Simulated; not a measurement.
## Energy ranking of BeZn₄O structures

Method: DFT PBE, scalar-relativistic, plane waves, PAW. Settings: cutoff 420 eV, Γ-centred meshes spaced at most about 0.3 Å⁻¹, and about 0.25 Å⁻¹ or finer for metals (2π included), Gaussian smearing. Spin is collinear in cells that carry moments; the others ran without spin or lost their moments.

Energies over the elements count from the elements' standard structures at the same level (O₂ as a molecule), with no fitted energy shifts.

Temperature and zero-point effects are left out. Larger cells and other orderings weren't all tried, so the list isn't exhaustive. For metals, differences of a few meV/atom aren't resolved. Another magnetic order may lie lower.

Invented guesses were relaxed alike, and ends that match in structure, energy and magnetic state were merged. ΔE counts from the first row. Coordination counts Be or Zn atoms around O (for each partner element, those within 1.25 times its shortest distance or 1.15 times the sum of covalent radii, where it is the nearest in units of that sum or under 1.3; the shortest distance is added where it exceeds 1.18 times the sum of covalent radii). The ends were matched against large subsets of the Crystallography Open Database and the Materials Project, so a missing match doesn't prove that a structure is unreported.

```
#                         reached from  type and space group  atoms  Å³/atom     coordination  ΔE (meV/atom)  gap on mesh (eV)           moments  in databases
1  a cell proposed by chemical analogy        P3m1 (No. 156)     12     14.7              O 3              0              0.00              none      no match
2  a cell proposed by chemical analogy        P3m1 (No. 156)      6     15.6              O 3             15              0.00              none      no match
3  a cell proposed by chemical analogy    P6_3/mmc (No. 194)     12     15.2              O 3             22              0.00              none      no match
4                Mg4SiGe type (P4/mmm)      P4/mmm (No. 123)      6     13.7   O 8 from 2.4 Å            774              0.00              none      no match
5                          random cell      P4/mmm (No. 123)      6     13.8   O 8 from 2.5 Å            997              0.00              none      no match
6                          random cell      P6/mmm (No. 191)      6     14.1   O 6 from 2.4 Å           1040              0.00              none      no match
7                 TaTiB4 type (P6/mmm)      P6/mmm (No. 191)      6     13.7   O 2 from 2.4 Å           1235              0.00  parallel, 0.5 μB      no match
8                 ZrZnNi4 type (F-43m)       F-43m (No. 216)      6     14.1  O 12 from 2.9 Å           1311              0.00              none      no match
```

The lowest: Space group P3m1 (No. 156), trigonal, a = 2.653 Å, c = 28.877 Å. Around Be on its first site lie 3 O at 1.53 Å and 6 Be at 2.65 Å; around Be on its second site lie 3 O at 1.53 Å and 6 Be at 2.65 Å; Zn on its first site is surrounded by 6 Zn at 2.65 Å and 3 Zn at 2.95 Å; Zn on its second site is surrounded by 6 Zn at 2.65 Å and 3 Zn at 2.94 Å; O on its first site is surrounded by 3 Be at 1.53 Å; 7 more sites not described. Its energy over the elements is −0.85 eV/atom. Whether it is stable depends on the other phases of the system, which aren't compared here. An observed structure of this formula, if there is one, may be missing.

```cif
data_structure
_symmetry_space_group_name_H-M 'P3m1'
_symmetry_Int_Tables_number 156
_cell_length_a 2.6533
_cell_length_b 2.6533
_cell_length_c 28.8773
_cell_angle_alpha 90.000
_cell_angle_beta 90.000
_cell_angle_gamma 120.000
_cell_volume 176.06
loop_
_atom_site_label
_atom_site_type_symbol
_atom_site_symmetry_multiplicity
_atom_site_Wyckoff_symbol
_atom_site_fract_x
_atom_site_fract_y
_atom_site_fract_z
_atom_site_occupancy
Be1 Be 1 b 0.33333 0.66667 0.00157 1
Be2 Be 1 a 0.00000 0.00000 0.11100 1
Zn1 Zn 1 a 0.00000 0.00000 0.87360 1
Zn2 Zn 1 a 0.00000 0.00000 0.25996 1
Zn3 Zn 1 b 0.33333 0.66667 0.34701 1
Zn4 Zn 1 a 0.00000 0.00000 0.43401 1
Zn5 Zn 1 b 0.33333 0.66667 0.52187 1
Zn6 Zn 1 a 0.00000 0.00000 0.61019 1
Zn7 Zn 1 b 0.33333 0.66667 0.69834 1
Zn8 Zn 1 c 0.66667 0.33333 0.78624 1
O1 O 1 a 0.00000 0.00000 0.00147 1
O2 O 1 b 0.33333 0.66667 0.11113 1
```

The second: Space group P3m1 (No. 156), trigonal, a = 2.645 Å, c = 15.479 Å. Be is surrounded by 3 O at 1.53 Å and 6 Be at 2.65 Å; Zn on its first site has 6 Zn at 2.65 Å and 3 Zn at 2.94 Å; around Zn on its second site lie 6 Zn at 2.65 Å and 3 Zn at 2.94 Å; O has 3 Be at 1.53 Å; 2 more sites not described. Counting Be or Zn atoms around O, the first and the second both have O 3. Cells relaxed within their symmetry can be saddle points.

Space group P3m1 (No. 156). a = 2.645 Å, b = 2.645 Å, c = 15.479 Å, α = 90.00°, β = 90.00°, γ = 120.00°
| atom | site | symmetry | x | y | z |
| --- | --- | --- | --- | --- | --- |
| Be | 1b | 3m. | 0.3333 | 0.6667 | 0.0176 |
| Zn | 1a | 3m. | 0.0000 | 0.0000 | 0.7803 |
| Zn | 1b | 3m. | 0.3333 | 0.6667 | 0.2932 |
| Zn | 1b | 3m. | 0.3333 | 0.6667 | 0.6179 |
| Zn | 1a | 3m. | 0.0000 | 0.0000 | 0.4553 |
| O | 1a | 3m. | 0.0000 | 0.0000 | 0.0177 |

Some types were kept out of the candidates beforehand, so the set may lack a known form.
